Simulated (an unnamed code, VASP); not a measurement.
# Al26N27 (V_Al) in two plane-wave programs

Aim: how closely do two programs agree when they are given the same cell, functional and k mesh? The cell is taken from a series of runs on this material, whose earlier steps may have relaxed, scaled, displaced or heated it; both programs get it as it stands.

Main program and level: unnamed code; plane waves, with VASP 6.6.1 beside it; r2SCAN.

**1. The starting structure**

The cell holds 53 atoms: 26 Al and 27 N. Its edges and angles: a = 8.991 Å, b = 8.991 Å, c = 8.991 Å, α = 60.0°, β = 60.0°, γ = 60.0°. It derives from AlN (AlN (F-43m)). Nearest the centre at fractional (0.333, 0.667, 0.667): N44 at 1.88 Å, N43 at 1.92 Å, N41 at 2.02 Å, N35 at 2.02 Å, Al26 at 2.93 Å, Al12 at 2.93 Å, Al16 at 2.95 Å, Al25 at 2.96 Å.

As a file:

```xyz
53
Lattice="0.0000 6.3576 6.3576 6.3576 0.0000 6.3576 6.3576 6.3576 0.0000" Properties=species:S:1:pos:R:3 pbc="T T T"
Al   12.7110    6.3630    6.3615
Al    8.4679    2.1198    6.3601
Al    4.3060   10.5278    6.4499
Al    8.4759    6.3549    2.1353
Al    4.2884    8.5250    8.4357
Al    6.3080   10.5447    8.4356
Al    4.2355    0.0209    4.2555
Al    6.3609    8.4702   10.6008
Al    8.4581    4.2271    4.2401
Al   12.7043    8.4736    8.4757
Al    8.4729    4.2641    8.4457
Al   10.5552    6.3825    8.4284
Al    2.1422    2.1144    4.2557
Al    4.2338    4.2398    4.2432
Al    6.3481    6.3373    4.2403
Al   10.5640    8.4427    6.3740
Al    6.3619    4.2407    6.3475
Al    6.3596    4.2385   10.5744
Al    8.4768    6.3556   10.5806
Al   10.5931    8.4722   10.5683
Al    8.4841   10.5899    6.3615
Al    4.2408    6.3470    6.3602
Al    6.2908    8.5431    6.4501
Al   10.5946   10.5832    8.4757
Al    6.3855    6.3517    8.4454
Al    8.5036    8.4341    8.4283
N     1.0675    1.0549    1.0657
N     3.1304    3.1661    1.0736
N     5.3123    5.3474    1.0727
N     3.1970    1.0758    3.1779
N     5.2980    3.1769    3.2387
N     7.4024    5.2817    3.1755
N     5.3122    1.0656    5.2995
N     7.4162    3.1666    5.2958
N     9.6643    5.1610    5.2367
N     1.0719    3.1747    3.1785
N     3.1843    5.2947    3.1783
N     5.2978    7.4005    3.1778
N     3.1869    3.1911    5.2996
N     5.2877    5.2951    5.2959
N     7.2817    7.5438    5.2369
N     5.2990    3.1778    7.4060
N     7.3571    5.2355    7.4451
N     9.5699    7.4487    7.4313
N     1.0629    5.2994    5.2977
N     3.1807    7.4172    5.2991
N     5.3004    9.5372    5.2397
N     3.1759    5.3041    7.4233
N     5.2873    7.3669    7.4312
N     7.4684    9.5490    7.4303
N     5.2959    5.3083    9.5360
N     7.4160    7.4207    9.5358
N     9.5214    9.5343    9.5353
```

**2. The unnamed code: single point, r2SCAN**

The unnamed code runs on its PAW soft_1 files.

A single point takes one fixed geometry, so differences don't come from the geometry; what else differs is listed under the comparison.

input.yaml reads:

```yaml
crystal:
  checkpoint: "../qm2_M3.relax.run"
  host: checkpoint
basis:
  ecutwfc: 500
  xc_grid: 2
hamiltonian:
  xc: r2scan
  pseudopotentials: { kind: paw, paw: { folder: soft_1 } }
kpoints:
  mp_grid: { grid: [2, 2, 2], shift: [0.5, 0.5, 0.5] }
scf:
  occupations: { method: fermi_dirac, width: 0.01 }
  max_iter: 60
output:
  forces: true
  eigenvalues: true
  charged_corrections: { defect_position: [0.333333, 0.666667, 0.666667] }
checkpoint:
  read: "../qm2_M3.relax.run"
  write: "../qm2_M3.point_neutral.run"
  compress: false
  write_wavefunctions: false
  write_every: 100000
magnetization:
  spin_polarized: true
  initial_magnetization: 1
  spin_locking: { lock_magnetization: hard }
```

Run with:

```console
$ dft run input.yaml --threads 8 --pin off --max-ram 15073MiB --backend cpu --events-out ev --progress --plain --runs-dir out
```

Numbers of over 12 decimals in the logs are rounded to 6 here.

The log of the run:

```text
Warning: This run holds its total moment fixed (magnetization.spin_locking.lock_magnetization: hard) and mixes its density by anderson or broyden (scf.mixing.algorithm, typed or taken by auto). Slabs with a fixed moment have converged under broyden above another state at the same moment, at the default mixing steps and at smaller ones, and under scf.lower_state_search: standard, light or off a state that such a mixer [...]
checkpoint.read: neither the saved density nor the saved orbitals are used: the state is of another total charge, and does not settle where this run's electrons and spins go. The run starts from its atoms. Which states do: the manual's quickstart, A charge series.
crystal.checkpoint: the structure is that of <dir>, a `relax` run, at its step 13: its result, under r2scan at a charge of -2 e; 53 atoms read, 3 with a starting moment; this deck's charge is 0 e; this run starts in the magnetic order that was found there; no density is read with it (checkpoint.read); crystal.structure_sha256 for this input is
Engine: dft, aarch64-unknown-linux-gnu
Pseudopotentials: kind: paw
Pseudopotential: Al, paw, valence charge 3, recommended cutoff 500 eV (meta_gga), soft_1/Al.paw
Pseudopotential: N, paw, valence charge 5, recommended cutoff 500 eV (meta_gga), soft_1/N.paw
Functional definition: r2SCAN
  parameter k0 = 0.174
  parameter k1 = 0.065
  parameter a1 = 4.9479
  exchange = r2scan_x(k0 = k0, k1 = k1, a1 = a1)
  correlation = r2scan_c
Crystal: 53 atoms, lattice volume = 513.928 Å³
Basis set: ecut = 500 eV, 13107 PW (Γ), exchange–correlation on 144×144×144 points (8 copies of the dense FFT grid, shifted against one another)
Bands: 160, of which v1, the nominal top of the filled ones, is band 107 counted from 1 (106 counted from 0)
Symmetry: 1 space group operations
Space group: P1 (ITA 1), of the structure as read, at distance tolerance 8.0e-5 Å
Magnetic group: BNS 1.1 (UNI 1), of the structure as read, at distance tolerance 8.0e-5 Å
k-points: 4 of 8 (time reversal used)
Non-local potential: Al, projectors of the file, l = 0: 2, l = 1: 2, l = 2: 1
Non-local potential: N, projectors of the file, l = 0: 2, l = 1: 2, l = 2: 1
PAW form: soft (Blöchl's): semilocal exchange-correlation on the pseudo side does not see the compensation charge
PAW frozen core: Al, regenerated for the run's functional (the file was generated under x = pbe(κ = 0.804, μ = 0.219515), c = pbe(β = 0.066725))
PAW frozen core: N, regenerated for the run's functional (the file was generated under x = pbe(κ = 0.804, μ = 0.219515), c = pbe(β = 0.066725))
PAW one-centre angular grid: Al, 302 points (default); XC on 160 Gauss nodes
PAW one-centre angular grid: N, 302 points (default); XC on 160 Gauss nodes
Initial density: superposition of atomic densities (chi_scale 0.1, normalization cell, long waves kept (reshape's long-wave potential 0.09 eV rms))
Starting moments: Σ|m| = 1 μB on 3 of 53 sites
Initial wavefunctions: pseudopotential atomic-orbital guess
Functional: x = r2scan, c = r2scan; τ floored in thin density (d = 2e-4 eV/Å³)
SCF iter   1: F=—  HF=-24543.095128 eV  |F-HF|=—  |Δ(HF+E_count)|=         —  Δρ=7.64e-2 (↑7.47e-2 ↓7.64e-2)  dr2=1.36e2  dr2_τ=4.11e0  dr2_m=1.19e-1  M=1.000 μB ∫|m|=1.081 μB  β_m=1.20  ethr=3.10e-3  ⟨swp⟩=6.0  Hψ=5641  notcnv=0  defer=202
preconditioner: auto → Resta (q_TF=auto, 2.356 Å⁻¹)  ε∞=3.3  [insulator: Δε(μ)=0.064 eV  Ē_g=15.920 eV  σ=0.010 eV  W_gap=0.92  n_scr=112 (ndim 8)  ℏωp=23.9 eV  f_vac=0.000  D(μ)=2.57/eV (n_scr^D=8)  ε∞_Penn≈3.3]
spin=Collinear: Resta preconditioning applied to the charge; magnetization (m = ρ↑ − ρ↓) channel mixes plain (no charge-response kernel on spin).
SCF iter   2: F=—  HF=-24517.646703 eV  |F-HF|=—  |Δ(HF+E_count)|=    2.54e1  Δρ=4.17e-2 (↑4.17e-2 ↓4.03e-2)  dr2=4.11e1  dr2_τ=4.70e-1  dr2_m=2.56e-2  M=1.000 μB ∫|m|=1.248 μB  β_m=1.20  ethr=3.10e-3  ⟨swp⟩=3.0  Hψ=2402  notcnv=0  defer=388  κ⁻¹=1.0e0(r=1)
SCF iter   3: F=—  HF=-24513.116998 eV  |F-HF|=—  |Δ(HF+E_count)|=    4.53e0  Δρ=2.62e-2 (↑2.62e-2 ↓2.52e-2)  dr2=1.48e1  dr2_τ=3.77e-1  dr2_m=2.88e-2  M=1.000 μB ∫|m|=1.262 μB  β_m=1.20  ethr=3.10e-3  ⟨swp⟩=3.0  Hψ=2249  notcnv=0  defer=388  κ⁻¹=6.0e-1(r=2)
SCF iter   4: F=—  HF=-24512.701186 eV  |F-HF|=—  |Δ(HF+E_count)|=   4.16e-1  Δρ=1.64e-2 (↑1.62e-2 ↓1.64e-2)  dr2=2.52e0  dr2_τ=4.58e-2  dr2_m=1.58e-1  M=1.000 μB ∫|m|=2.204 μB  β_m=1.20  ethr=3.10e-3  ⟨swp⟩=2.5  Hψ=1885  notcnv=0  defer=390  κ⁻¹=2.5e-2(r=3)
[...]
atom   3  Al    -0.14176991    -0.53839106    -0.34518613
  atom   4  N      1.51257526     0.17928595    -0.14278915
  atom   5  Al    -1.13284650     1.27473919    -1.26991854
  atom   6  N     -0.26318069    -1.59639241    -0.01879269
  atom   7  Al     0.05013700     0.05090003     0.00743755
  atom   8  N      0.01475330     0.01541191    -0.08789690
  atom   9  Al    -1.42947531    -1.43076930     1.70172722
  atom  10  N      0.01580809     0.01264518    -1.73628126
  atom  11  Al     1.45478075     1.45355421     1.62216546
  atom  12  N     -0.09993376    -0.10330064    -0.02809789
  atom  13  Al     0.32569143     0.42072119    -0.29980091
  atom  14  N     -0.29676720    -0.03613993     0.20114168
  atom  15  Al     0.26748185    -0.25753951     0.20402689
  atom  16  N     -0.06385730     0.21611224     0.21407511
  atom  17  Al    -0.49666667    -0.06566056    -0.24050053
  atom  18  N      0.05522597    -0.05921257     0.24152773
  atom  19  Al     0.36918499    -0.17843073     0.01993795
  atom  20  N     -0.22260380     0.14238429    -0.32219370
  atom  21  Al     0.70440204    -0.32171781     1.13278570
  atom  22  N     -0.05082369     0.02047792    -0.49360873
  atom  23  Al     0.22249893    -0.61546141     0.90760575
  atom  24  N     -0.07486215     0.25197283    -0.18926571
  atom  25  Al     0.41797451     0.32595342    -0.30011074
  atom  26  N     -0.03706449    -0.29913646     0.20197329
[...]
atom  46  Al     1.27918217    -1.13768330    -1.27172301
  atom  47  N     -1.59786789    -0.26391216    -0.01765120
  atom  48  Al    -0.17737941     0.37071288     0.01830394
  atom  49  N      0.14251762    -0.22323241    -0.32570308
  atom  50  Al    -0.32007022     0.70281256     1.13331839
  atom  51  N      0.01789458    -0.05077932    -0.49475411
  atom  52  Al    -0.61613205     0.22270313     0.90753834
  atom  53  N      0.25167795    -0.07296582    -0.19051367
  max |Σ_I F_I| component: 2.53e-3 eV/Å
--- Band table (eV; the first three rows and the last of 8) ---
  k-point 0 ↑: bands = [... 103 lower, 7.0790, 7.2477, 7.3088, 7.6534, 8.5479, 11.8031, 12.8766, 12.9209, ... 49 higher]
  k-point 1 ↑: bands = [... 103 lower, 7.0564, 7.0789, 7.2828, 7.5246, 8.3972, 11.6499, 12.5262, 13.1276, ... 49 higher]
  k-point 2 ↑: bands = [... 103 lower, 7.0540, 7.0906, 7.2072, 7.6733, 8.4826, 11.6452, 12.5470, 13.0809, ... 49 higher]
  k-point 3 ↓: bands = [... 103 lower, 7.1012, 7.2389, 7.5603, 8.9229, 9.1103, 11.6536, 12.5582, 13.1131, ... 49 higher]
```

Wall time 1.9 min (8 threads of Arm Neoverse N1, shared host); peak memory 4.1 GiB.

**3. VASP: single point, r2SCAN**

The same cell, functional, mesh and smearing now go to VASP, with its own data sets.

Lines of VASP's logs that name or quote its potential files are left out.

INCAR reads:

```
SYSTEM = Al26N27
PREC = Accurate
ENCUT = 580
EDIFF = 1E-06
NELM = 200
ISMEAR = -1
SIGMA = 0.01
LREAL = Auto
ALGO = Normal
METAGGA = R2SCAN
LASPH = .TRUE.
NBANDS = 144
ISPIN = 2
MAGMOM = 0 -0 -0 0 0 -0 -0 0 -0 0 0 0 -0 0 -0 -0 -0 -0 -0 -0 0 -0 -0 0 0 0 0 0 -0 0 -0 0 -0 -0 0.53 -0 0 0.04 -0 -0 0.53 -0.05 -0.44 0.01 -0 -0 0.06 0 0 -0 -0 0 0.04
LORBIT = 11
LWAVE = .FALSE.
LCHARG = .FALSE.
ISIF = 2
ISYM = 0
NUPDOWN = 1
GGA_COMPAT = .FALSE.
LMIXTAU = .TRUE.
KPAR = 4
```

POSCAR reads:

```
Al26N27
1.0
    0.0000000000      6.3575641672      6.3575641672
    6.3575641672      0.0000000000      6.3575641672
    6.3575641672      6.3575641672      0.0000000000
Al N
26 27
Direct
    0.0010593144      0.9995600592      0.9997976580
    0.0009369549      0.9994618147      0.3324860028
    0.9965889350      0.0179374140      0.6593640392
    0.0011204575      0.3347439318      0.9984590093
    0.9966266997      0.3302511513      0.3442901254
    0.9966324131      0.3302283008      0.6619769136
    0.0032149775      0.6661406072      0.0000794867
    0.9996017803      0.6678235953      0.3327010868
    0.0007191630      0.6662251625      0.6641785636
    0.3338513779      0.9993183051      0.9989819532
    0.3332168671      0.9952249517      0.3375031918
    0.3346907110      0.9910331035      0.6692289456
    0.3325018475      0.3368869226      0.0000727553
    0.3341806483      0.3332499284      0.3327038654
    0.3326405610      0.3343262343      0.6641783347
    0.3344626957      0.6681257771      0.9935201619
    0.3323824675      0.6660303646      0.3346567045
    0.6648198677      0.9984574521      0.0018595568
    0.6653064103      0.9989532067      0.3343816838
    0.6643576505      0.9979536673      0.6682655769
    0.6659225116      0.3346990921      0.9997881102
    0.6658483379      0.3345594385      0.3324939997
    0.6844125605      0.3301418962      0.6593624389
    0.6656842500      0.6674833957      0.9989731019
    0.6615432115      0.6668592035      0.3375316373
    0.6573890041      0.6683166912      0.6692350726
    0.0828290046      0.0848059360      0.0830986079
    0.0872435780      0.0816207020      0.4107637212
    0.0871156564      0.0816070766      0.7539855218
    0.0831082759      0.4167473222      0.0861134177
    0.0879023514      0.4215255421      0.4118089277
    0.0829566333      0.4165277365      0.7478100296
    0.0828135856      0.7507677103      0.0847985557
    0.0822774696      0.7507088959      0.4158022208
    0.0576789003      0.7660246195      0.7541042157
    0.4153508022      0.0846010007      0.0840071291
    0.4159398305      0.0839827467      0.4168857749
    0.4152936336      0.0845498910      0.7487557719
    0.4171317115      0.4164651906      0.0848091111
    0.4170810034      0.4159264955      0.4157974231
    0.4324772463      0.3912474328      0.7541063346
    0.4156343547      0.7492849131      0.0842088249
    0.4186797200      0.7523891026      0.4048233854
    0.4176256111      0.7512709499      0.7540046885
    0.7498253075      0.0834577792      0.0837331203
    0.7499381583      0.0835669432      0.4167365526
    0.7452892254      0.0788734836      0.7548477879
    0.7511895948      0.4164452779      0.0831036310
    0.7479877691      0.4208877217      0.4107721952
    0.7480031863      0.4207379367      0.7539891349
    0.7509497399      0.7489942040      0.0840155475
    0.7503242675      0.7495926156      0.4168945989
    0.7509384153      0.7489032765      0.7487470371
```

KPOINTS reads:

```
Points of the shifted mesh
8
Reciprocal
 0.2500000000  0.2500000000  0.2500000000 1
 0.2500000000  0.2500000000  0.7500000000 1
 0.2500000000  0.7500000000  0.2500000000 1
 0.2500000000  0.7500000000  0.7500000000 1
 0.7500000000  0.2500000000  0.2500000000 1
 0.7500000000  0.2500000000  0.7500000000 1
 0.7500000000  0.7500000000  0.2500000000 1
 0.7500000000  0.7500000000  0.7500000000 1
```

PAW data sets: Al and N (PBE family, release 64).

Run with:

```console
$ mpirun -np 8 vasp_std
```

The log of the run:

```text
[banner, memory and clock lines left out]
running    8 mpi-ranks, on    1 nodes
[...]
|                                                                             |
|           W    W    AA    RRRRR   N    N  II  N    N   GGGG   !!!           |
|           W    W   A  A   R    R  NN   N  II  NN   N  G    G  !!!           |
|           W    W  A    A  R    R  N N  N  II  N N  N  G       !!!           |
|           W WW W  AAAAAA  RRRRR   N  N N  II  N  N N  G  GGG   !            |
|           WW  WW  A    A  R   R   N   NN  II  N   NN  G    G                |
|           W    W  A    A  R    R  N    N  II  N    N   GGGG   !!!           |
|                                                                             |
|     For optimal performance we recommend to set                             |
|       NCORE = 2 up to number-of-cores-per-socket                            |
|     NCORE specifies how many cores store one orbital (NPAR=cpu/NCORE).      |
|     This setting can greatly improve the performance of VASP for DFT.       |
[...]
|                                                                             |
|     You enforced a specific xc type in the INCAR file but a different       |
|     [... a line on the potential file left out ...]
|     I HOPE YOU KNOW WHAT YOU ARE DOING!                                     |
|                                                                             |

 LDA part: xc-table for (None), standard interpolation
 POSCAR, INCAR and KPOINTS ok, starting setup
[...]
entering main loop
       N       E                     dE             d eps       ncg     rms          rms(c)
DAV:   1     0.893436572848E+03    0.89344E+03   -0.11161E+05  4608   0.152E+03
DAV:   2    -0.508405061456E+03   -0.14018E+04   -0.13422E+04  5680   0.313E+02
DAV:   3    -0.610948015944E+03   -0.10254E+03   -0.10146E+03  5472   0.925E+01
DAV:   4    -0.612462779936E+03   -0.15148E+01   -0.15107E+01  5384   0.117E+01
[...]
DAV:  20    -0.497189065150E+03   -0.11914E-04   -0.24367E-05  5048   0.130E-02    0.830E-03
DAV:  21    -0.497189066798E+03   -0.16472E-05   -0.43027E-06  4360   0.703E-03    0.576E-03
DAV:  22    -0.497189066672E+03    0.12512E-06   -0.16052E-06  3088   0.375E-03
   1 F= -.49718907E+03 E0= -.49718907E+03  d E =-.452640E-14  mag=     1.0000
```

OUTCAR, selected parts (step 3):

```text
  FREE ENERGIE OF THE ION-ELECTRON SYSTEM (eV)
  ---------------------------------------------------
  free  energy   TOTEN  =      -497.1890666724 eV

  energy  without entropy=     -497.1890666724  energy(sigma->0) =     -497.18906667

 magnetization (x)
# of ion       s       p       d       tot
------------------------------------------
    1       -0.000   0.000   0.000  -0.000
    2       -0.000  -0.000   0.000  -0.000
    3       -0.002  -0.004   0.000  -0.006
    4       -0.000   0.000   0.000  -0.000
    5       -0.000   0.000   0.000   0.000
    6       -0.000  -0.000   0.000  -0.000
    7       -0.003  -0.006   0.000  -0.009
    8       -0.000   0.000   0.000   0.000
    9       -0.003  -0.004   0.000  -0.006
   10        0.000   0.000   0.000   0.000
   11        0.003   0.005   0.000   0.008
   12        0.000   0.002   0.000   0.003
   13       -0.003  -0.006   0.000  -0.009
[...]
--------------------------------------------------
tot          0.025   0.652   0.000   0.677
```

The run ends at a pressure of 23.22 GPa, with forces up to 2.6 eV/Å.

**4. Differences**

Known differences besides the potentials themselves: VASP starts from the moments at which the unnamed code ended; VASP keeps PBE cores, the unnamed code makes them for the functional; the cutoff is 500 eV in the unnamed code and 580 eV in VASP (PREC = Accurate, projectors in real space); site moments are counted in spheres of each program's own size. Total energies have different zeros and are not compared.

Both answers:

| quantity | unnamed code | VASP | difference |
| --- | --- | --- | --- |
| total moment, fixed by the input (μB) | 1.00 | 1.00 | 0.00 |
| moment on N41 (μB) | 0.53 | 0.53 | 0.00 |
| moment on N35 (μB) | 0.53 | 0.53 | 0.00 |
| moment on N43 (μB) | -0.44 | -0.45 | +0.01 |
| moment on N47 (μB) | 0.06 | 0.06 | 0.00 |
| moment on N42 (μB) | -0.05 | -0.05 | 0.00 |

Forces on 10 of the 53 atoms, those with the largest forces and the largest differences (eV/Å; atoms numbered as in POSCAR):

| atom | unnamed code x, y, z | VASP x, y, z |
| --- | --- | --- |
| Al3 | -1.133, 1.275, -1.270 | -1.129, 1.276, -1.273 |
| Al5 | -1.429, -1.431, 1.702 | -1.433, -1.433, 1.704 |
| Al6 | 1.455, 1.454, 1.622 | 1.458, 1.458, 1.622 |
| Al11 | 0.704, -0.322, 1.133 | 0.723, -0.335, 1.153 |
| Al17 | -0.504, -0.503, -1.209 | -0.524, -0.524, -1.234 |
| Al23 | 1.279, -1.138, -1.272 | 1.281, -1.134, -1.275 |
| Al25 | -0.320, 0.703, 1.133 | -0.334, 0.722, 1.155 |
| N29 | -0.263, -1.596, -0.019 | -0.265, -1.604, -0.016 |
| N31 | 0.016, 0.013, -1.736 | 0.017, 0.014, -1.745 |
| N50 | -1.598, -0.264, -0.018 | -1.606, -0.266, -0.015 |

The forces differ by 6.5 meV/Å r.m.s., which is 1.1 % of the r.m.s. force of 0.596 eV/Å (both taken over all components).

**5. Outcome**

```yaml
r_m_s_force_difference_single_point_r2scan: 1.1 % of the r.m.s. force
```

What this shows: The r.m.s. force difference is 1.1 % of the r.m.s. force (single point, r2SCAN), within the 3 % picked in this series as the mark of a large difference. Such differences can come from data sets, numerical settings and the points named under the comparisons, not from the functional's error against experiment.

[Lines on the potential files, build, host, timing and source positions are cut from VASP's logs without a mark.]

[Logs are printed without paths, hosts, clocks, repeated set-up lines and the standing remarks that a program may print on its own settings, such as how far it seeks lower states.]

[Hosts, paths, dates, database ids (printed as entryN), source tags and the programs' standing remarks are cut or masked in the printed files.]

[VASP runs that did not converge can be left out without a line of their own.]
